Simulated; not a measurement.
The calculation used an electronic-structure code, DFT PBE, scalar-relativistic, plane waves, PAW. All cells share a 420 eV cutoff and Γ-centred k meshes spaced at most about 0.3 Å⁻¹ (about 0.25 or finer for metals, 2π included). No spin polarisation.

Temperature and zero-point effects are left out.

Two forms of Sn3Te2 were relaxed alike.

A.

```
CELL_PARAMETERS angstrom
3.44485 1.98889 7.92738
-3.44485 1.98889 7.92738
0.00000 -3.97778 7.92738
ATOMIC_POSITIONS crystal
Sn 0.61277 0.09499 0.61277
Sn 0.61277 0.61277 0.09499
Sn 0.09499 0.61277 0.61277
Sn 0.90501 0.38723 0.38723
Sn 0.38723 0.90501 0.38723
Sn 0.38723 0.38723 0.90501
Te 0.10506 0.10506 0.10506
Te 0.89494 0.89494 0.89494
Te 0.34694 0.34694 0.34694
Te 0.65306 0.65306 0.65306
```

B.

```
CELL_PARAMETERS angstrom
2.16740 1.25135 9.66378
-2.16740 1.25135 9.66378
0.00000 -2.50270 9.66378
ATOMIC_POSITIONS crystal
Sn 0.80103 0.80103 0.80103
Sn 0.19897 0.19897 0.19897
Sn 0.00000 0.00000 0.00000
Te 0.40054 0.40054 0.40054
Te 0.59945 0.59945 0.59945
```

Problem. Which form is favoured at zero pressure, and by what margin per atom?

Solution. B is lower, by 84 meV/atom. A has space group R-3m (No. 166), 32.6 Å³/atom and no gap on its mesh; B has the anti-tetradymite type, space group R-3m (No. 166), 31.5 Å³/atom and no gap. Counting Te atoms around Sn (those within 1.25 times the shortest such distance or 1.15 times the sum of covalent radii; a plus sign parts nearer from farther groups; a slash parts the counts of unlike sites), A has Sn 1+4 and B has Sn 3/6. The denser one is the lower, and pressure would at first widen the difference. In A, around Sn lie 1 Te at 3.03 Å, 6 Sn at 3.32–3.57 Å and 4 Te at 3.45–3.47 Å; Te on its first site is surrounded by 9 Sn at 3.45–3.47 Å; around Te on its second site lie 3 Sn at 3.03 Å and 3 Sn at 3.45 Å. In B, Sn on a site of symmetry 3m is surrounded by 3 Sn at 3.13 Å and 3 Te at 3.17 Å; Sn on a site of symmetry -3m is surrounded by 6 Te at 3.17 Å; Te is surrounded by 6 Sn at 3.17 Å. Both come from invented guesses. The lowest form computed isn't among them: it has space group P4/nmm (No. 129), 31.4 Å³/atom and lies 29 meV/atom below the best shown.

Spin–orbit coupling, which can matter for Te, is left out. Cells relaxed within their symmetry can be saddle points. Some structure types and database cells were kept out of the candidates from the start, so a known form may be missing.
